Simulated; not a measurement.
# AlPt: a trial structure relaxed

Aim: relax a trial structure of AlPt and see where it ends.

Computed with an electronic-structure code (DFT PBE, scalar-relativistic, plane waves, PAW, unless a step's input says otherwise).

### 1 Starting point

The structure is cubic, space group Fm-3m (No. 225). Conventional cell: a = 4.971 Å, b = 4.971 Å, c = 4.971 Å, α = 90.00°, β = 90.00°, γ = 90.00°. Around Al (site symmetry m-3m) lie 6 Pt at 2.49 Å. Pt (site symmetry m-3m) is surrounded by 6 Al at 2.49 Å.

Coordinates:

```xyz
2
Lattice="0.0000 2.4853 2.4853 2.4853 0.0000 2.4853 2.4853 2.4853 0.0000" Properties=species:S:1:pos:R:3 pbc="T T T"
Al    2.4853    2.4853    2.4853
Pt    0.0000    0.0000    0.0000
```

Recipe of the guess: species swapped into a database cell of PbSe (Fm-3m, No. 225), with Pt on the Pb sites and Al on the Se sites. Its size is a rough estimate.

### 2 The guess as it stands, on a coarse mesh

Input file input.yaml:

```yaml
crystal:
  lattice:
    - [0.0, 2.48528257, 2.48528257]
    - [2.48528257, 0.0, 2.48528257]
    - [2.48528257, 2.48528257, 0.0]
  atoms:
    - { symbol: Al, position: [0.5, 0.5, 0.5] }
    - { symbol: Pt, position: [0.0, 0.0, 0.0] }
basis:
  ecutwfc: 420
kpoints:
  mp_grid: { grid: [6, 6, 6] }
hamiltonian:
  xc: pbe
scf:
  occupations: { method: gaussian, width: 0.1 }
  lower_state_search: "off"
output:
  forces: true
  stress: true
  eigenvalues: true
```

Run with:

```bash
$ dft run input.yaml --threads 1 --pin off --max-ram 2560MiB --backend cpu --events-out ev --progress --plain --runs-dir out
```

The log of the run, cut to the lines that bear on the results:

```text
[...]
SCF converged after 6 iterations
Free energy (F): -13061.595819 eV
[...]
E sigma→0 (E₀):  -13061.593123 eV
Entropy (-TS):   -0.005393 eV (-2.697 meV/atom)
Fermi energy:    15.393895 eV
[...]
--- Forces (eV/Å), atoms counted from 1 ---
  atom   1  Al     0.00000000    -0.00000000     0.00000000
  atom   2  Pt    -0.00000000     0.00000000     0.00000000
[...]
--- Stress (GPa, compression-positive) ---
       16.330378      -0.000000      -0.000000
        0.000000      16.330378       0.000000
       -0.000000       0.000000      16.330378
  P = ⅓ Tr σ = 16.3304 GPa (163.304 kbar)
--- Band table (eV; the first three rows and the last of 16) ---
  k-point 0: bands = ["-82.8885", "-37.1579", "-37.1579", "-37.1579", "4.9177", "11.6153", "11.6153", "11.6153", "11.7768", "11.7768", "21.4222", "21.4222", "21.4222", "25.3012", "28.5206"]
[...]
```

It took 0.58 s on 1 thread of Intel Xeon Platinum 8375C at 2.90GHz (Ice Lake), shared host; peak memory 0.33 GiB.

From the probe: pressure 16.3 GPa, largest force 0.00 eV/Å, gap on this mesh none (metal). A guess like this is first relaxed loosely on the coarse mesh.

### 3 Coarse relaxation

Edit input.yaml of step 2 so:

```diff
@@ -21 +21,6 @@
   eigenvalues: true
+relax:
+  adjacent_minimum: "off"
+  f_tol: 0.04
+  max_steps: 70
+  cell: { stress_tol: 0.4 }
```

Run with:

```bash
$ dft run input.yaml --threads 1 --pin off --max-ram 2560MiB --backend cpu --events-out ev --progress --plain --runs-dir out
```

The log of the run:

```text
Warning: RAYON_NUM_THREADS=1 ignored (pool sized by the plan → 1); use --threads N
Engine: dft, x86_64-unknown-linux-gnu
Pseudopotentials: kind: paw
Pseudopotential: Al, paw, valence charge 3, recommended cutoff 420 eV (normal), Al.paw
Pseudopotential: Pt, paw, valence charge 18, recommended cutoff 420 eV (normal), Pt.paw
Functional definition: PBE
  parameter kappa = 0.804
  parameter beta = 0.06672455060314922
  exchange = pbe_x(kappa = kappa, mu = beta*pi^2/3)
  correlation = pbe_c(beta = beta)
Crystal: 2 atoms, lattice volume = 30.701 Å³
Basis set: ecut = 420 eV, 609 PW (Γ), exchange–correlation on 48×48×48 points (8 copies of the dense FFT grid, shifted against one another)
Bands: 15, of which v1, the nominal top of the filled ones, is band 11 counted from 1 (10 counted from 0)
Symmetry: 48 space group operations
Space group: Fm-3m (ITA 225), of the structure as read, at distance tolerance 3.1e-5 Å
k-points: 16 of 216
Non-local potential: Al, projectors of the file, l = 0: 2, l = 1: 2, l = 2: 1
Non-local potential: Pt, projectors of the file, l = 0: 3, l = 1: 2, l = 2: 2, l = 3: 1
PAW form: soft (Blöchl's): semilocal exchange-correlation on the pseudo side does not see the compensation charge
PAW one-centre angular grid: Al, 110 points (default); XC on 64 Gauss nodes
PAW one-centre angular grid: Pt, 590 points (default); XC on 64 Gauss nodes
Initial density: superposition of atomic densities (neutral atoms: chi_scale 0, normalization atom), corrected by the library's trained network
Initial wavefunctions: pseudopotential atomic-orbital guess
Functional: x = pbe(κ = 0.804, μ = 0.2195149727645171), c = pbe(β = 0.06672455060314922)
SCF iter   1: F=—  HF=-13061.596545 eV  |F-HF|=—  |Δ(HF+E_count)|=         —  Δρ=4.11e-3  dr2=5.02e-3  ethr=1.77e-3  ⟨swp⟩=5.0  Hψ=1195  notcnv=0
preconditioner: auto → none  [insulator: Δε(μ)=0.539 eV  Ē_g=10.325 eV  σ=0.100 eV  W_gap=0.71  n_scr=14 (ndim 8)  ℏωp=24.2 eV  f_vac=0.000  D(μ)=1.08/eV (n_scr^D=8)  ε∞_Penn≈6.5]
SCF iter   2: F=—  HF=-13061.595868 eV  |F-HF|=—  |Δ(HF+E_count)|=   6.77e-4  Δρ=1.42e-3  dr2=2.56e-4  ethr=2.39e-5  ⟨swp⟩=2.1  Hψ=452  notcnv=0
SCF iter   3: F=—  HF=-13061.595811 eV  |F-HF|=—  |Δ(HF+E_count)|=   5.66e-5  Δρ=4.27e-4  dr2=1.86e-5  ethr=1.22e-6  ⟨swp⟩=2.1  Hψ=313  notcnv=0
SCF iter   4: F=—  HF=-13061.595819 eV  |F-HF|=—  |Δ(HF+E_count)|=   7.98e-6  Δρ=2.37e-5  dr2=8.10e-8  ethr=8.87e-8  ⟨swp⟩=2.7  Hψ=408  notcnv=0
iter 5 did not close the SCF: its close was put off for the readings that it lacked (scf_convergence_deferred on its scf_iter line)
SCF iter   5: F=-13061.595819 eV  HF=-13061.595819 eV  |F-HF|=2.19e-9  |Δ(HF+E_count)|=   6.40e-8  Δρ=3.24e-6  dr2=2.99e-9  ethr=3.86e-10  ⟨swp⟩=2.0  Hψ=335  notcnv=0
SCF iter   6: F=-13061.595819 eV  HF=-13061.595819 eV  |F-HF|=1.64e-11  |Δ(HF+E_count)|=  3.40e-10  Δρ=3.96e-7  dr2=2.36e-11  ethr=1.43e-11  ⟨swp⟩=3.2  Hψ=845  notcnv=0
SCF 1 converged in 6 iterations: F = -13061.595819 eV  dr2 = 2.36e-11
relax step   1: F+E_penalty+E_count = -13061.59581915 eV  Δ(F+E_penalty+E_count) = +0.000e0 eV  max|allowed force component| = 8.875e-31 eV/Å  Δτ_max = 0.0000 Å  P = +16.330 GPa  Ω = 30.701 Å³  (6 SCF iters, dr2 threshold 1.00e-7 eV, accepted)
Crystal: 2 atoms, lattice volume = 34.106 Å³
Basis set: ecut = 420 eV, 645 PW (Γ), exchange–correlation on 48×48×48 points (8 copies of the dense FFT grid, shifted against one another)
Initial density: handed on by an earlier stage of this run
Initial wavefunctions: those handed on with the density
iter 1 solved again at ethr=1.56e-4 eV; its pass at ethr=3.10e-3 eV (dr2=3.28e-2 eV) is discarded
SCF iter   1: F=—  HF=-13061.746746 eV  |F-HF|=—  |Δ(HF+E_count)|=         —  Δρ=8.52e-3  dr2=3.36e-2  ethr=1.56e-4  ⟨swp⟩=1.0  Hψ=1504  notcnv=0
preconditioner: auto → none  [insulator: Δε(μ)=0.481 eV  Ē_g=9.567 eV  σ=0.100 eV  W_gap=0.72  n_scr=14 (ndim 8)  ℏωp=22.9 eV  f_vac=0.000  D(μ)=1.16/eV (n_scr^D=14)  ε∞_Penn≈6.7]
SCF iter   2: F=—  HF=-13061.738134 eV  |F-HF|=—  |Δ(HF+E_count)|=   8.61e-3  Δρ=3.37e-3  dr2=3.48e-3  ethr=1.56e-4  ⟨swp⟩=1.8  Hψ=290  notcnv=0
SCF iter   3: F=—  HF=-13061.736971 eV  |F-HF|=—  |Δ(HF+E_count)|=   1.16e-3  Δρ=5.23e-4  dr2=9.36e-5  ethr=1.66e-5  ⟨swp⟩=2.2  Hψ=323  notcnv=0
SCF iter   4: F=—  HF=-13061.736945 eV  |F-HF|=—  |Δ(HF+E_count)|=   2.64e-5  Δρ=6.91e-5  dr2=5.12e-7  ethr=4.46e-7  ⟨swp⟩=2.4  Hψ=342  notcnv=0
iter 5 did not close the SCF: its close was put off for the readings that it lacked (scf_convergence_deferred on its scf_iter line)
SCF iter   5: F=-13061.736945 eV  HF=-13061.736945 eV  |F-HF|=5.99e-9  |Δ(HF+E_count)|=   6.96e-7  Δρ=6.53e-6  dr2=9.30e-9  ethr=2.44e-9  ⟨swp⟩=2.5  Hψ=406  notcnv=0
SCF iter   6: F=-13061.736945 eV  HF=-13061.736945 eV  |F-HF|=2.29e-10  |Δ(HF+E_count)|=   1.12e-9  Δρ=1.05e-6  dr2=2.83e-10  ethr=4.43e-11  ⟨swp⟩=1.1  Hψ=715  notcnv=0
SCF 2 converged in 6 iterations: F = -13061.736945 eV  dr2 = 2.83e-10
relax step   2: F+E_penalty+E_count = -13061.73694539 eV  Δ(F+E_penalty+E_count) = -1.411e-1 eV  max|allowed force component| = 2.761e-30 eV/Å  Δτ_max = 0.0000 Å  P = -1.283 GPa  Ω = 34.106 Å³  energy of the carried Pulay correction = -1.420e-3 eV  (6 SCF iters, dr2 threshold 2.00e-7 eV, accepted)
Crystal: 2 atoms, lattice volume = 33.833 Å³
iter 1 solved again at ethr=8.32e-7 eV; its pass at ethr=3.10e-3 eV (dr2=1.75e-4 eV) is discarded
SCF iter   1: F=—  HF=-13061.738397 eV  |F-HF|=—  |Δ(HF+E_count)|=         —  Δρ=6.62e-4  dr2=2.05e-4  ethr=8.32e-7  ⟨swp⟩=2.0  Hψ=1425  notcnv=0
preconditioner: auto → none  [insulator: Δε(μ)=0.487 eV  Ē_g=9.551 eV  σ=0.100 eV  W_gap=0.71  n_scr=14 (ndim 8)  ℏωp=23.0 eV  f_vac=0.000  D(μ)=1.09/eV (n_scr^D=8)  ε∞_Penn≈6.8]
SCF iter   2: F=—  HF=-13061.738345 eV  |F-HF|=—  |Δ(HF+E_count)|=   5.20e-5  Δρ=2.51e-4  dr2=1.82e-5  ethr=8.32e-7  ⟨swp⟩=2.3  Hψ=317  notcnv=0
SCF iter   3: F=—  HF=-13061.738328 eV  |F-HF|=—  |Δ(HF+E_count)|=   1.70e-5  Δρ=4.68e-5  dr2=7.53e-7  ethr=8.67e-8  ⟨swp⟩=2.1  Hψ=319  notcnv=0
iter 4 did not close the SCF: its close was put off for the readings that it lacked (scf_convergence_deferred on its scf_iter line)
SCF iter   4: F=-13061.738328 eV  HF=-13061.738328 eV  |F-HF|=2.77e-9  |Δ(HF+E_count)|=   1.63e-7  Δρ=5.37e-6  dr2=3.54e-9  ethr=3.58e-9  ⟨swp⟩=2.2  Hψ=327  notcnv=0
iter 5 did not close the SCF: its close was put off for the readings that it lacked (scf_convergence_deferred on its scf_iter line)
SCF iter   5: F=-13061.738328 eV  HF=-13061.738328 eV  |F-HF|=6.55e-11  |Δ(HF+E_count)|=   3.04e-9  Δρ=6.38e-7  dr2=9.22e-11  ethr=1.69e-11  ⟨swp⟩=2.3  Hψ=406  notcnv=0
SCF iter   6: F=-13061.738328 eV  HF=-13061.738328 eV  |F-HF|=1.82e-12  |Δ(HF+E_count)|=  1.09e-11  Δρ=4.26e-8  dr2=3.15e-13  ethr=1.00e-12  ⟨swp⟩=1.0  Hψ=700  notcnv=0
SCF 3 converged in 6 iterations: F = -13061.738328 eV  dr2 = 3.15e-13
relax step   3: F+E_penalty+E_count = -13061.73832779 eV  Δ(F+E_penalty+E_count) = -1.382e-3 eV  max|allowed force component| = 5.423e-31 eV/Å  Δτ_max = 0.0000 Å  P = -0.203 GPa  Ω = 33.833 Å³  energy of the carried Pulay correction = -1.311e-3 eV  (6 SCF iters, dr2 threshold 2.00e-7 eV, accepted)
Basis set: ecut = 420 eV, 645 PW (Γ), exchange–correlation on 50×50×50 points (8 copies of the dense FFT grid, shifted against one another)
Initial wavefunctions: pseudopotential atomic-orbital guess (no wavefunctions were taken with the density)
iter 1 solved again at ethr=2.19e-8 eV; its pass at ethr=3.10e-3 eV (dr2=4.61e-6 eV) is discarded
SCF iter   1: F=—  HF=-13061.739852 eV  |F-HF|=—  |Δ(HF+E_count)|=         —  Δρ=2.04e-4  dr2=1.68e-6  ethr=2.19e-8  ⟨swp⟩=3.0  Hψ=1859  notcnv=0
preconditioner: auto → none  [insulator: Δε(μ)=0.487 eV  Ē_g=9.556 eV  σ=0.100 eV  W_gap=0.71  n_scr=14 (ndim 8)  ℏωp=23.0 eV  f_vac=0.000  D(μ)=1.09/eV (n_scr^D=8)  ε∞_Penn≈6.8]
SCF iter   2: F=—  HF=-13061.739852 eV  |F-HF|=—  |Δ(HF+E_count)|=   3.35e-7  Δρ=9.71e-5  dr2=3.08e-7  ethr=7.98e-9  ⟨swp⟩=2.1  Hψ=407  notcnv=0
SCF iter   3: F=—  HF=-13061.739857 eV  |F-HF|=—  |Δ(HF+E_count)|=   5.21e-6  Δρ=1.35e-5  dr2=7.19e-9  ethr=1.47e-9  ⟨swp⟩=2.5  Hψ=395  notcnv=0
iter 4 did not close the SCF: its close was put off for the readings that it lacked (scf_convergence_deferred on its scf_iter line)
SCF iter   4: F=-13061.739857 eV  HF=-13061.739857 eV  |F-HF|=2.34e-9  |Δ(HF+E_count)|=   1.25e-7  Δρ=1.97e-6  dr2=2.40e-10  ethr=3.42e-11  ⟨swp⟩=2.0  Hψ=407  notcnv=0
iter 5 did not close the SCF: its close was put off for the readings that it lacked (scf_convergence_deferred on its scf_iter line)
SCF iter   5: F=-13061.739857 eV  HF=-13061.739857 eV  |F-HF|=5.46e-12  |Δ(HF+E_count)|=   2.36e-9  Δρ=1.33e-7  dr2=2.71e-12  ethr=1.15e-12  ⟨swp⟩=2.4  Hψ=340  notcnv=0
SCF iter   6: F=-13061.739857 eV  HF=-13061.739857 eV  |F-HF|=3.64e-12  |Δ(HF+E_count)|=  5.46e-12  Δρ=6.27e-9  dr2=7.82e-15  ethr=1.00e-12  ⟨swp⟩=1.8  Hψ=602  notcnv=0
SCF 4 converged in 6 iterations: F = -13061.739857 eV  dr2 = 7.82e-15
relax step   4: F+E_penalty+E_count = -13061.73985688 eV  Δ(F+E_penalty+E_count) = -1.529e-3 eV  max|allowed force component| = 4.930e-31 eV/Å  Δτ_max = 0.0000 Å  P = -0.176 GPa  Ω = 33.833 Å³  stress off target by 1.76e-1 GPa  SCF on the basis re-selected at this cell (its energy is not comparable with the rows above)  (6 SCF iters)
basis re-selected at this cell: Δ(F+E_penalty+E_count) = -1.529e-3 eV, ΔP = +0.027 GPa vs the last step (what re-selecting the basis moved, of the pressure what is left beyond the Pulay correction that the steps carried, after the strain that the cell walked since its last selection, with what the two solves' SCF thresholds leave and, on support functions, any second-order correction that the steps lacked; it is no measure of the basis error at this ecutwfc). The dense FFT grid was sized anew with the basis: this SCF ran on 25×25×25 points, the steps before it on 24×24×24, so part of this shift can come from that change (see relax.cell in the input reference). This SCF's stress stands 1.76e-1 GPa from its target on what of the cell is left free (relax.cell.stress_tol is 4.00e-1 GPa) and its largest allowed force component is 4.93e-31 eV/Å (relax.f_tol is 4.00e-2 eV/Å): within both
SCF converged after 6 iterations
Free energy (F): -13061.739857 eV
Harris-Foulkes:  -13061.739857 eV  (|F-HF|=3.64e-12)
Internal energy: -13061.734406 eV  (E = F + TS)
E sigma→0 (E₀):  -13061.737131 eV
Entropy (-TS):   -0.005451 eV (-2.726 meV/atom)
Fermi energy:    13.428659 eV
--- Per-component energies (eV) ---
  E_band       = -272.169340
  E_kinetic    = 663.762369
  E_local      = -2291.032052  (includes V_loc(G=0)·N_el)
  E_nonlocal   = 210.150310
  E_hartree    = 886.294970
  E_xc         = -302.474567
  E_vxc        = -332.977960  (∫ρ·V_xc dr)
  E_paw        = -9922.337323  (= ΣΔE_a)
  E_vpaw       = -294.662126  (= ΣTr[D̂ρ^β])
  E_aug_tail   = 0.000185  (compensation charges beyond the density's cutoff)
  E_ewald      = -2306.098297
  E_smearing   = -0.005451  (= −TS)
  E_closure    = 0.000000  (closes the sum)
  Σ components = -13061.739857   (vs F -13061.739857, Δ=0.00e0)
--- Forces (eV/Å), atoms counted from 1 ---
  atom   1  Al     0.00000000    -0.00000000    -0.00000000
  atom   2  Pt    -0.00000000     0.00000000     0.00000000
  max |Σ_I F_I| component: 4.44e-31 eV/Å
--- Stress (GPa, compression-positive) ---
       -0.175971       0.000000       0.000000
        0.000000      -0.175971      -0.000000
        0.000000      -0.000000      -0.175971
  P = ⅓ Tr σ = -0.1760 GPa (-1.760 kbar)
--- Band table (eV; the first three rows and the last of 16) ---
  k-point 0: bands = ["-84.5231", "-38.7731", "-38.7731", "-38.7731", "3.8164", "10.2096", "10.2096", "10.2096", "10.3080", "10.3080", "19.1524", "19.1524", "19.1524", "23.5014", "25.9497"]
  k-point 1: bands = ["-84.5230", "-38.7779", "-38.7740", "-38.7740", "4.3528", "9.9973", "10.0638", "10.0638", "10.4904", "10.4904", "17.2291", "19.6507", "19.6507", "22.6967", "24.9559"]
  k-point 2: bands = ["-84.5228", "-38.7874", "-38.7757", "-38.7757", "5.8482", "9.4482", "9.6722", "9.6722", "11.0814", "11.0814", "14.0470", "20.3659", "20.3659", "21.0732", "23.1641"]
  k-point 15: bands = ["-84.5226", "-38.7884", "-38.7832", "-38.7810", "7.3964", "9.3470", "9.9426", "10.0832", "11.7683", "12.3129", "13.0090", "14.5468", "15.2161", "22.2386", "23.3893"]
--- Relaxed structure (3 steps of the walk, 3 accepted, 1 SCFs on fresh bases) ---
  F+E_penalty+E_count = -13061.73985688 eV   max|allowed force component| = 4.930e-31 eV/Å   (the final SCF, on the basis selected at the relaxed cell)
  cell:  # Å, volume = 33.8325 Å³
    - [4.962065154028682e-34, 2.5670523497476685, 2.5670523497476685]
    - [2.5670523497476685, 6.751367943586656e-34, 2.5670523497476685]
    - [2.5670523497476685, 2.5670523497476685, -4.33698880600577e-34]
  atoms:
    - { symbol: Al, position: [0.5, 0.5, 0.5] }
    - { symbol: Pt, position: [-2.5831133082344285e-35, 3.2288916352930997e-35, 6.457783270583932e-36] }
```

Wall time 2.3 s (1 thread of Intel Xeon Platinum 8375C at 2.90GHz (Ice Lake), shared host); peak memory 0.36 GiB.

The steps of the relaxation:

```
step  E - E(step 1) (eV/cell)  largest force component (eV/Å)  pressure (GPa)  volume (Å³)
   1                   0.0000                          0.0000           16.33        30.70
   2                  -0.1411                          0.0000           -1.28        34.11
   3                  -0.1425                          0.0000           -0.20        33.83
   4                  -0.1440                          0.0000           -0.18        33.83
```

Step 1 is the start. Step 4 repeats the geometry before it on a plane-wave basis chosen anew for that cell, so its energy need not be comparable with the rows above.

Lengths and angles in the start's conventional setting:

|  | before | after | change |
| --- | --- | --- | --- |
| a (Å) | 4.971 | 5.134 | +3.3 % |
| b (Å) | 4.971 | 5.134 | +3.3 % |
| c (Å) | 4.971 | 5.134 | +3.3 % |
| volume (Å³/atom) | 15.35 | 16.92 | +10.2 % |
| shortest distance (Å) | 2.485 | 2.567 | +3.3 % |
| space group (0.01 Å) | Fm-3m | Fm-3m | same |

The run keeps the 48 symmetry operations of the start, so it could not have lowered the symmetry.

### 4 Relaxation on the finer mesh

The end of the coarse run is made exact in the group found at a tolerance of 0.06 Å and reduced to its primitive cell.

Input file input.yaml:

```yaml
crystal:
  lattice:
    - [0.0, 2.5670523497, 2.5670523497]
    - [2.5670523497, 0.0, 2.5670523497]
    - [2.5670523497, 2.5670523497, 0.0]
  atoms:
    - { symbol: Al, position: [0.5, 0.5, 0.5] }
    - { symbol: Pt, position: [0.0, 0.0, 0.0] }
basis:
  ecutwfc: 420
kpoints:
  mp_grid: { grid: [18, 18, 18] }
hamiltonian:
  xc: pbe
scf:
  occupations: { method: gaussian, width: 0.1 }
output:
  forces: true
  stress: true
  eigenvalues: true
relax:
  adjacent_minimum: "off"
  f_tol: 0.01
  max_steps: 80
  cell: { stress_tol: 0.05 }
```

Run with:

```bash
$ dft run input.yaml --threads 1 --pin off --max-ram 2560MiB --backend cpu --events-out ev --progress --plain --runs-dir out
```

The log of the run, cut to the lines that bear on the results:

```text
Warning: RAYON_NUM_THREADS=1 ignored (pool sized by the plan → 1); use --threads N
[...]
[... 4 set-up lines as earlier in the session ...]
[...]
Crystal: 2 atoms, lattice volume = 33.833 Å³
Basis set: ecut = 420 eV, 645 PW (Γ), exchange–correlation on 50×50×50 points (8 copies of the dense FFT grid, shifted against one another)
Bands: 15, of which v1, the nominal top of the filled ones, is band 11 counted from 1 (10 counted from 0)
[... 1 set-up line as earlier in the session ...]
Space group: Fm-3m (ITA 225), of the structure as read, at distance tolerance 3.2e-5 Å
k-points: 195 of 5832
[...]
SCF iter   1: F=—  HF=-13061.723482 eV  |F-HF|=—  |Δ(HF+E_count)|=         —  Δρ=3.01e-3  dr2=2.36e-3  ethr=1.77e-3  ⟨swp⟩=5.0  Hψ=14531  notcnv=0
[...]
       -0.042433       0.000000       0.000000
        0.000000      -0.042433       0.000000
        0.000000       0.000000      -0.042433
  P = ⅓ Tr σ = -0.0424 GPa (-0.424 kbar)
--- Band table (eV; the first three rows and the last of 195) ---
  k-point 0: bands = ["-84.5014", "-38.7554", "-38.7554", "-38.7554", "3.8019", "10.2116", "10.2116", "10.2116", "10.3116", "10.3116", "19.1197", "19.1197", "19.1197", "23.4712", "25.9194"]
[...]
--- Relaxed structure (2 steps of the walk, 2 accepted, 1 SCFs on fresh bases) ---
  F+E_penalty+E_count = -13061.72377000 eV   max|allowed force component| = 2.235e-30 eV/Å   (the final SCF, on the basis selected at the relaxed cell)
  cell:  # Å, volume = 33.8810 Å³
    - [5.095372032895589e-35, 2.568277950251969, 2.568277950251969]
    - [2.568277950251969, -3.219275020054842e-35, 2.568277950251969]
    - [2.568277950251969, 2.568277950251969, 1.8760970128407477e-35]
  atoms:
    - { symbol: Al, position: [0.5000000000000001, 0.5000000000000001, 0.5000000000000001] }
    - { symbol: Pt, position: [-2.9697379164954433e-35, 3.4386439033105133e-35, 1.2504159648401864e-35] }
```

It took 11 s on 1 thread of Intel Xeon Platinum 8375C at 2.90GHz (Ice Lake), shared host; peak memory 0.46 GiB.

The steps of the relaxation:

```
step  E - E(step 1) (eV/cell)  largest force component (eV/Å)  pressure (GPa)  volume (Å³)
   1                   0.0000                          0.0000            0.15        33.83
   2                   0.0000                          0.0000           -0.04        33.88
   3                   0.0000                          0.0000           -0.04        33.88
```

Step 1 is the start. Step 3 repeats the geometry before it on a plane-wave basis chosen anew for that cell, so its energy need not be comparable with the rows above.

Lengths and angles in the start's conventional setting:

|  | before | after | change |
| --- | --- | --- | --- |
| a (Å) | 5.134 | 5.137 | 0.0 % |
| b (Å) | 5.134 | 5.137 | 0.0 % |
| c (Å) | 5.134 | 5.137 | 0.0 % |
| volume (Å³/atom) | 16.92 | 16.94 | +0.1 % |
| shortest distance (Å) | 2.567 | 2.568 | 0.0 % |
| space group (0.01 Å) | Fm-3m | Fm-3m | same |

Forces and stress were held to the start's 48 operations: a distortion of lower symmetry was not tested.

### 5 Results

| quantity | value |
| --- | --- |
| symmetry at the end (tolerance 0.05 Å) | space group Fm-3m (No. 225) |
| conventional cell | a = 5.137 Å, b = 5.137 Å, c = 5.137 Å, α = 90.00°, β = 90.00°, γ = 90.00° |
| volume | 16.94 Å³/atom |
| energy over the elements | -0.60 eV/atom |
| gap on the mesh | none (metal) |

In words: The space group Fm-3m (No. 225) is kept, and the volume per atom grows by 10.4 % from the first guess. A negative formation energy is needed for stability but isn't enough; other structures and compounds were not set against it here. No finished test with a distortion of lower symmetry is shown, so the end may be a saddle point. The runs treat Pt without spin-orbit coupling.
